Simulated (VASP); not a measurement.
VASP 6.6.1 run: Na2S

INCAR

```
LCHARG = .FALSE.
EDIFF = 1E-7
ENCUT = 520
NSW = 0
NBANDS = 17
NELM = 89
LASPH = .TRUE.
GGA = PE
IBRION = -1
LREAL = Auto
ISIF = 2
PREC = Accurate
LWAVE = .FALSE.
ISMEAR = -1
SIGMA = 0.02
```

KPOINTS

```
KPOINTS created by Atomic Simulation Environment
0
Gamma
8 8 8
0 0 0
```

POSCAR

```
S  Na
 1.0000000000000000
     0.0538229122000000    3.2604238762000000    3.2604238762000000
     3.2604238762000000    0.0538229122000000    3.2604238762000000
     3.2604238762000000    3.2604238762000000    0.0538229122000000
 S   Na
   1   2
Cartesian
  0.0000000000000000 -0.0000000000000000  0.0000000000000000
  1.6358622462132724  1.6358622462132724  1.6358622462132728
  4.9388084183867269  4.9388084183867269  4.9388084183867269
```

The recommended PBE PAW datasets give the neutral cell 20 valence electrons.

Command

```
mpirun -np 1 vasp_std
```

Q: How does this run end, and what does it give?

A: It converged. Results: gap between bands v and c on the k mesh 2.57 eV; least direct gap on the k mesh 2.57 eV; pressure 1.5 GPa. Band v is the last that the valence electrons fill when counted band by band, and c is the next.

OSZICAR

```
N       E                     dE             d eps       ncg     rms          rms(c)
DAV:   1     0.148468681632E+03    0.14847E+03   -0.10406E+04  2218   0.123E+03
DAV:   2     0.379983543139E+00   -0.14809E+03   -0.14368E+03  2372   0.325E+02
DAV:   3    -0.105973135922E+02   -0.10977E+02   -0.10913E+02  2699   0.875E+01
DAV:   4    -0.107993046288E+02   -0.20199E+00   -0.20174E+00  2707   0.127E+01
DAV:   5    -0.108030841981E+02   -0.37796E-02   -0.37789E-02  2903   0.174E+00    0.374E+00
DAV:   6    -0.100024303719E+02    0.80065E+00   -0.15614E+00  3054   0.558E+00    0.300E+00
DAV:   7    -0.994793531056E+01    0.54495E-01   -0.24959E-01  2692   0.213E+00    0.198E+00
DAV:   8    -0.995722500368E+01   -0.92897E-02   -0.19126E-02  2343   0.113E+00    0.576E-01
DAV:   9    -0.995706096259E+01    0.16404E-03   -0.37018E-04  2932   0.153E-01    0.505E-01
DAV:  10    -0.995858151043E+01   -0.15205E-02   -0.59875E-03  2280   0.438E-01    0.363E-01
DAV:  11    -0.995851983223E+01    0.61678E-04   -0.22416E-04  2559   0.103E-01    0.167E-01
DAV:  12    -0.995852447208E+01   -0.46399E-05   -0.10039E-04  2395   0.576E-02    0.256E-02
DAV:  13    -0.995853389517E+01   -0.94231E-05   -0.31968E-05  2308   0.302E-02    0.344E-02
DAV:  14    -0.995853355769E+01    0.33747E-06   -0.27312E-06  2563   0.982E-03    0.142E-02
DAV:  15    -0.995853366142E+01   -0.10372E-06   -0.56595E-07  2693   0.360E-03    0.839E-04
DAV:  16    -0.995853369407E+01   -0.32658E-07   -0.12638E-07  2374   0.202E-03
   1 F= -.99585337E+01 E0= -.99585337E+01  d E =-.233736E-11
```

On sound settings PBE gives a gap of 2.57 eV on its mesh and a pressure of 1.5 GPa for the intended cell.

Timing: the VASP run behind this (3 atoms in its input) needed 1.8 min of wall time on one MPI rank of Intel Xeon Platinum 8488C. The host was shared, so the time is rough.
